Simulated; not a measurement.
Molecular dynamics on a 2×2×1 supercell (16 atoms) of NaLaS2 (ordering on rocksalt), relaxed with r2SCAN. Forces come from PBEsol in a PAW code: Langevin thermostat and barostat (NPT), 450 K, steps of 1 fs. Computed, non-magnetic; the trajectory is short and the cell small, so nothing here is a converged average. The structure comes from a prototype and may be hypothetical.

```yaml
crystal:
  lattice:
    - [8.3929475969, 0.0, 0.0]
    - [0.0, 8.3929475969, 0.0]
    - [0.0, 0.0, 5.6529730837]
  atoms:
    - { symbol: Na, position: [0.0, 0.0, 0.0] }
    - { symbol: S, position: [0.0, 0.0, 0.5] }
    - { symbol: La, position: [0.25, 0.25, 0.5] }
    - { symbol: S, position: [0.25, 0.25, 0.0] }
    - { symbol: Na, position: [0.0, 0.5, 0.0] }
    - { symbol: S, position: [0.0, 0.5, 0.5] }
    - { symbol: La, position: [0.25, 0.75, 0.5] }
    - { symbol: S, position: [0.25, 0.75, 0.0] }
    - { symbol: Na, position: [0.5, 0.0, 0.0] }
    - { symbol: S, position: [0.5, 0.0, 0.5] }
    - { symbol: La, position: [0.75, 0.25, 0.5] }
    - { symbol: S, position: [0.75, 0.25, 0.0] }
    - { symbol: Na, position: [0.5, 0.5, 0.0] }
    - { symbol: S, position: [0.5, 0.5, 0.5] }
    - { symbol: La, position: [0.75, 0.75, 0.5] }
    - { symbol: S, position: [0.75, 0.75, 0.0] }
kpoints:
  mp_grid: { grid: [2, 2, 2] }
hamiltonian:
  xc: pbesol
scf:
  occupations: { method: fermi_dirac, width: 0.039 }
md:
  ensemble: npt_langevin
  temperature: 450
  timestep: 1.0
  n_steps: 40
  initial_velocities: maxwell_boltzmann
  seed: 8532
```

Run as `dft run input.yaml --threads 4 --pin off --max-ram 3686MiB --backend cpu --events-out ev --progress --plain --runs-dir out`. Wall time 2.6 min on 4 threads of Arm Neoverse V1 (shared host); peak host memory 1.3 GiB.

**Question.** How do temperature and energy develop?

**Answer.** The temperature starts at 422 K, is lowest at step 37 (224 K, 37 fs) and ends at 265 K. The thermostat hasn't had time to restore it. The atoms start on their lattice sites with kinetic energy alone, so much of it first passes into potential energy.
```csv
step,t (fs),T (K),free energy F from step 0 (meV/atom),kinetic energy (meV/atom),pressure (GPa),volume (Å³/atom),largest force (eV/Å)
0,0,422,0.0,54.5,-1.21,24.89,0.00
1,1,435,0.0,56.2,-1.19,24.89,0.05
2,2,433,0.1,56.0,-1.18,24.88,0.10
3,3,430,0.2,55.6,-1.15,24.87,0.14
4,4,411,0.4,53.1,-1.12,24.85,0.19
5,5,432,0.6,55.9,-1.06,24.84,0.23
6,6,426,0.9,55.1,-1.01,24.82,0.28
7,7,431,1.2,55.6,-0.93,24.79,0.32
8,8,429,1.5,55.5,-0.83,24.75,0.36
9,9,423,1.9,54.7,-0.71,24.70,0.41
10,10,423,2.3,54.7,-0.57,24.65,0.45
11,11,411,2.9,53.1,-0.45,24.61,0.49
12,12,408,3.6,52.7,-0.33,24.56,0.54
13,13,373,4.3,48.2,-0.22,24.51,0.58
14,14,374,5.1,48.3,-0.08,24.46,0.62
15,15,355,6.0,45.8,0.04,24.42,0.66
16,16,329,6.9,42.5,0.15,24.38,0.70
17,17,309,8.0,39.9,0.26,24.34,0.74
18,18,312,9.0,40.3,0.37,24.30,0.78
19,19,291,10.1,37.6,0.47,24.26,0.82
20,20,287,11.3,37.1,0.57,24.23,0.86
21,21,319,12.5,41.2,0.67,24.21,0.89
22,22,318,13.7,41.2,0.74,24.19,0.93
23,23,329,15.0,42.5,0.80,24.18,0.96
24,24,325,16.2,42.0,0.85,24.16,0.99
25,25,315,17.5,40.7,0.90,24.15,1.03
26,26,320,18.8,41.3,0.96,24.14,1.05
27,27,315,20.2,40.7,1.00,24.13,1.08
28,28,290,21.5,37.5,1.02,24.13,1.10
29,29,306,22.8,39.6,1.06,24.12,1.12
30,30,279,24.0,36.1,1.07,24.12,1.14
31,31,262,25.2,33.9,1.08,24.12,1.15
32,32,250,26.3,32.4,1.08,24.12,1.16
33,33,246,27.3,31.8,1.08,24.13,1.17
34,34,257,28.4,33.3,1.09,24.14,1.18
35,35,258,29.4,33.4,1.08,24.15,1.19
36,36,236,30.2,30.5,1.05,24.16,1.19
37,37,224,31.0,28.9,1.02,24.17,1.19
38,38,246,31.8,31.8,1.01,24.18,1.19
39,39,248,32.5,32.1,0.99,24.19,1.19
40,40,265,33.1,34.3,0.96,24.21,1.18
```

Positions (Å) and forces (eV/Å) at step 40:
```
cell (Å): 8.316 0.000 0.000; 0.000 8.316 0.000; 0.000 0.000 5.601
Na  -0.003  -0.056  -0.025    -0.032   0.082  -0.160
S   -0.177   0.166   2.660     0.780  -0.764   0.440
La   2.010   2.015   2.777     0.581   0.161  -0.167
S    2.192   2.021  -0.086    -0.225  -0.357   0.343
Na   0.116   4.003   0.067    -0.131   0.160  -0.185
S    0.105   4.166   2.813    -0.538  -0.145   0.147
La   2.066   6.225   2.849     0.050   0.128   0.348
S    2.237   6.011   0.173    -0.413   0.338  -0.572
Na   4.312  -0.135   0.017    -0.371   0.304   0.195
S    4.091  -0.129   2.921     0.151   0.535  -0.377
La   6.291   2.180   2.826    -0.734   0.301  -0.016
S    6.107   2.103  -0.006     0.122  -0.070   0.160
Na   3.976   4.038   0.012     0.515   0.014   0.123
S    4.157   4.170   2.885    -0.136   0.036  -0.268
La   6.198   6.293   2.760    -0.153  -0.372   0.180
S    6.199   6.344   0.014     0.534  -0.352  -0.191
```
